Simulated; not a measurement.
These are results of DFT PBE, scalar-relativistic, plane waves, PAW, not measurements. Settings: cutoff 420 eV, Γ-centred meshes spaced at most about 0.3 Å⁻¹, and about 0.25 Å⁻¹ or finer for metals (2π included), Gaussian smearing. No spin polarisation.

All energies are static (0 K, no zero-point motion).

Compare these two cells of ZrMo2C2, each relaxed at this level.

1.

```cif
data_structure
_symmetry_space_group_name_H-M 'I4/mmm'
_symmetry_Int_Tables_number 139
_cell_length_a 4.0614
_cell_length_b 4.0614
_cell_length_c 9.0243
_cell_angle_alpha 90.000
_cell_angle_beta 90.000
_cell_angle_gamma 90.000
_cell_volume 148.86
loop_
_atom_site_label
_atom_site_type_symbol
_atom_site_symmetry_multiplicity
_atom_site_Wyckoff_symbol
_atom_site_fract_x
_atom_site_fract_y
_atom_site_fract_z
_atom_site_occupancy
Zr1 Zr 2 a 0.00000 0.00000 0.00000 1
Mo1 Mo 4 d 0.50000 0.00000 0.25000 1
C1 C 4 e 0.50000 0.50000 0.19433 1
```

2.

```cif
data_structure
_symmetry_space_group_name_H-M 'P6/mmm'
_symmetry_Int_Tables_number 191
_cell_length_a 4.1882
_cell_length_b 4.1882
_cell_length_c 5.5904
_cell_angle_alpha 90.000
_cell_angle_beta 90.000
_cell_angle_gamma 120.000
_cell_volume 84.93
loop_
_atom_site_label
_atom_site_type_symbol
_atom_site_symmetry_multiplicity
_atom_site_Wyckoff_symbol
_atom_site_fract_x
_atom_site_fract_y
_atom_site_fract_z
_atom_site_occupancy
Zr1 Zr 1 a 0.00000 0.00000 0.00000 1
Mo1 Mo 2 d 0.33333 0.66667 0.50000 1
C1 C 2 e 0.00000 0.00000 0.62086 1
```

**Question.** Which is lower in energy, and by how much?

**Answer.** Cell 1 is lower, by 0.59 eV/atom. Cell 1 has space group I4/mmm (No. 139), 14.9 Å³/atom and no gap on its mesh; cell 2 has space group P6/mmm (No. 191), 17.0 Å³/atom and no gap. Counting C atoms around Mo and Zr (those within 1.25 times the shortest such distance or 1.15 times the sum of covalent radii, 1.27 where that leaves under three; a plus sign parts nearer from farther groups), cell 1 has Zr 2+8, Mo 4 and cell 2 has Zr 2, Mo 6. Cell 2 holds C–C pairs (shortest 1.35 Å); in cell 1 the shortest C–C distance is 3.04 Å. The denser one is the lower, and pressure would at first widen the difference. Even the lower one lies +0.31 eV/atom against the reference forms of the elements (uncorrected), so neither is stable at this level. In cell 1, Zr has 2 C at 2.76 Å, 8 Mo at 3.04 Å and 8 C at 3.36 Å; around Mo lie 4 C at 2.09 Å, 4 Mo at 2.87 Å and 4 Zr at 3.04 Å; around C lie 4 Mo at 2.09 Å and 1 Zr at 2.76 Å. In cell 2, Zr has 2 C at 2.12 Å; Mo has 3 Mo at 2.42 Å and 6 C at 2.51 Å; C has 1 C at 1.35 Å, 1 Zr at 2.12 Å and 6 Mo at 2.51 Å. Both come from invented guesses. The lowest form computed isn't among them: it has space group P4/nmm (No. 129), 12.6 Å³/atom and lies 215 meV/atom below the best shown.

Cells relaxed within their symmetry can be saddle points. Some types were kept out of the candidates beforehand, so the set may lack a known form.
